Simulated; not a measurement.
**Calculated with an electronic-structure code: HfSiSe, single run**

Input:

```yaml
crystal:
  lattice:
    - [3.626485, 0.0, 0.0]
    - [0.0, 3.626485, 0.0]
    - [0.0, 0.0, 7.976259]
  atoms:
    - { symbol: Si, position: [0.0, 0.0, 0.0] }
    - { symbol: Si, position: [0.5, 0.5, 0.0] }
    - { symbol: Hf, position: [0.0, 0.5, 0.275] }
    - { symbol: Hf, position: [0.5, 0.0, 0.725] }
    - { symbol: Se, position: [0.0, 0.5, 0.617] }
    - { symbol: Se, position: [0.5, 0.0, 0.383] }
  symmetry: { tolerance: 0.0003 }
kpoints:
  mp_grid: { grid: [5, 5, 3], shift: [0, 0, 0] }
magnetization:
  spin_polarized: false
scf:
  occupations: { method: methfessel_paxton, width: 0.012 }
  algorithm: direct_min
hamiltonian:
  pseudopotentials: { kind: paw }
  xc: r2scan
basis:
  ecutwfc: "22.0 Ry"
  ecutrho_ratio: 9
output:
  forces: true
  stress: true
  eigenvalues: true
```

Run with:

```bash
dft run input.yaml --threads 1 --pin off --max-ram 2560MiB --backend cpu --events-out ev --progress --plain --runs-dir out
```

Origin of the cell: a known structure type with other elements, at an estimated volume, so it need not be a known compound.

Output (shortened):

```
Warning: basis.ecutwfc = 299.325249 eV is below the records' recommended 500 eV, and the density's cutoff is lower with it unless basis.ecutrho_ratio is high enough to keep the records' densi […]
Pseudopotentials: kind: paw
Pseudopotential: Si, paw, valence charge 4, recommended cutoff 500 eV (meta_gga), Si.paw
Pseudopotential: Hf, paw, valence charge 26, recommended cutoff 500 eV (meta_gga), Hf.paw
Pseudopotential: Se, paw, valence charge 16, recommended cutoff 500 eV (meta_gga), Se.paw
Functional definition: r2SCAN
  exchange = r2scan_x(k0 = k0, k1 = k1, a1 = a1)
  correlation = r2scan_c
Crystal: 6 atoms, lattice volume = 104.899 Å³
Basis set: ecut = 299.325249 eV, 1231 PW (Γ), exchange–correlation on 128×128×288 points (64 copies of the dense FFT grid, shifted against one another)
Bands: 56, of which v1, the nominal top of the filled ones, is band 46 counted from 1 (45 counted from 0)
[… 12 lines left out …]
Initial density: superposition of atomic densities (neutral atoms: chi_scale 0, normalization atom), corrected by the library's trained network
Functional: x = r2scan, c = r2scan; τ floored in thin density (d = 2e-4 eV/Å³)
SCF iter   1: F=—  HF=-43706.075006 eV  Δρ=7.45e-3  dr2=1.45e-1  dr2_τ=7.78e-2
SCF iter   2: F=—  HF=-43706.225474 eV  Δρ=2.96e-3  dr2=3.77e-2  dr2_τ=1.02e-3  defer=3
SCF iter   3: F=—  HF=-43706.220607 eV  Δρ=1.40e-3  dr2=3.54e-3  dr2_τ=1.67e-4
SCF iter   4: F=—  HF=-43706.219809 eV  Δρ=2.56e-4  dr2=4.46e-4  dr2_τ=4.02e-6  defer=2
[… 3 lines left out …]
SCF iter   8: F=—  HF=-43706.219283 eV  Δρ=1.23e-4  dr2=1.75e-5  dr2_τ=6.74e-7
SCF iter   9: F=—  HF=-43706.219283 eV  S|Δr|=    0.00e0  Δρ=6.91e-5  dr2=4.38e-6  dr2_τ=1.21e-7
SCF iter  10: F=—  HF=-43706.219284 eV  S|Δr|=    0.00e0  Δρ=2.30e-5  dr2=5.43e-7  dr2_τ=3.15e-8
SCF iter  11: F=-43706.219284 eV  HF=-43706.219284 eV  S|Δr|=    0.00e0  Δρ=7.69e-6  dr2=5.92e-8  dr2_τ=2.43e-9
SCF 1 converged in 11 iterations: F = -43706.219284 eV  dr2 = 5.92e-8
SCF converged after 11 iterations
Stability not checked: this state was not tested for a lower state beside it, because cold or Methfessel-Paxton smearing, or corrected tetrahedra, fill the levels in a way that the test cannot read (fill_not_monotonic; […]
Free energy (F): -43706.219284 eV
Harris-Foulkes:  -43706.219284 eV  (|F-HF|=1.56e-8)
Internal energy: -43706.218956 eV  (E = F + TS)
[… 22 lines left out …]
  atom   2  Si     0.000000     0.000000    -0.000000
  atom   3  Hf     0.000000     0.000000    -2.283297
  atom   4  Hf     0.000000     0.000000     2.283297
  atom   5  Se     0.000000     0.000000     0.109587
  atom   6  Se     0.000000     0.000000    -0.109587
  max |Σ_I F_I| component: 0.00e0 eV/Å
--- Stress (GPa, compression-positive) ---
        3.624505       0.000000       0.000000
        0.000000       3.624505       0.000000
        0.000000       0.000000       5.027937
  P = ⅓ Tr σ = 4.0923 GPa (40.923 kbar)
```

Caveats: no moments, though an odd count or open d shells may carry them; no spin-orbit coupling, though heavy elements are present; settings drawn outside the advised range, so the result may not be the system's; the cutoff lies below the datasets' advice; the k mesh is coarse if the cell is a metal.

The run took 40 s on 1 thread of Arm Neoverse V1, on a shared host, peak memory 0.7 GiB, from the program's own first density.
